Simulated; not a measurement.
Structure: NaF as a honeycomb monolayer, at its r2SCAN minimum. In-plane lattice: a = 3.686 Å, b = 3.686 Å, γ = 120.0°; thickness between the outer nuclei 0.00 Å. Na is surrounded by 3 F at 2.13 Å; F is surrounded by 3 Na at 2.13 Å.

```cif
data_structure
_symmetry_space_group_name_H-M 'P 1'
_symmetry_Int_Tables_number 1
_cell_length_a 3.6864
_cell_length_b 3.6864
_cell_length_c 24.6000
_cell_angle_alpha 90.000
_cell_angle_beta 90.000
_cell_angle_gamma 120.000
_cell_volume 289.52
loop_
_atom_site_label
_atom_site_type_symbol
_atom_site_fract_x
_atom_site_fract_y
_atom_site_fract_z
_atom_site_occupancy
Na1 Na 0.33333 0.66667 0.33333 1
F1 F 0.66667 0.33333 0.33333 1
```
The sheet repeats along a and b alone.

The questions ask for values computed with a PAW code on this geometry. Values at 0 K without nuclear motion; spin polarisation is off, and the phase may be a hypothetical one.

Task: What gap does LDA give, and where are the band edges?

Result: LDA gives an indirect gap of 5.61 eV, from K to Γ; the least direct gap is 5.73 eV at Γ.

Task: Estimate the gap with PBE on 12×12×1.

Result: PBE gives an indirect gap of 5.47 eV, from K to Γ; the least direct gap is 5.57 eV at Γ. The gap differs by -0.14 eV from LDA's.

Task: Estimate the gap with r2SCANh on 6×6×1.

Result: With r2SCANh the valence top lies at K and the conduction bottom at Γ, 7.27 eV higher; the smallest vertical gap, at Γ, is 7.37 eV. The gap differs by +1.66 eV from LDA's.

Task: How does the gap change from LDA to HSE06 (6×6×1)?

Result: With HSE06 the valence top lies at K and the conduction bottom at Γ, 7.30 eV higher; the smallest vertical gap, at Γ, is 7.42 eV. The gap differs by +1.69 eV from LDA's.

The meshes of the hybrids are coarse, so their gaps aren't converged to the digits shown.

Set aside, since their points miss a band edge that the other levels read or their mesh is too coarse: LC-ωPBE.

Wall times with 2 atoms in the input: LDA single point, 4.3 s on 2 threads; PBE band structure, 5.5 s on 2 threads; r2SCAN relaxation, 21 s on one NVIDIA H100 GPU, with 2 threads; r2SCANh single point, 23 s on one NVIDIA H100 GPU, with 2 threads; HSE06 single point, 27 s on one NVIDIA H100 GPU, with 2 threads; PBE relaxation, 34 s on one NVIDIA H100 GPU, with 2 threads. They ran on 2 threads of AMD EPYC 7R13 (Zen 3), plus one NVIDIA H100 GPU for 4 of the runs. The times give a sense of scale, and aren't a controlled comparison. The hosts were shared, and the program was a development build.
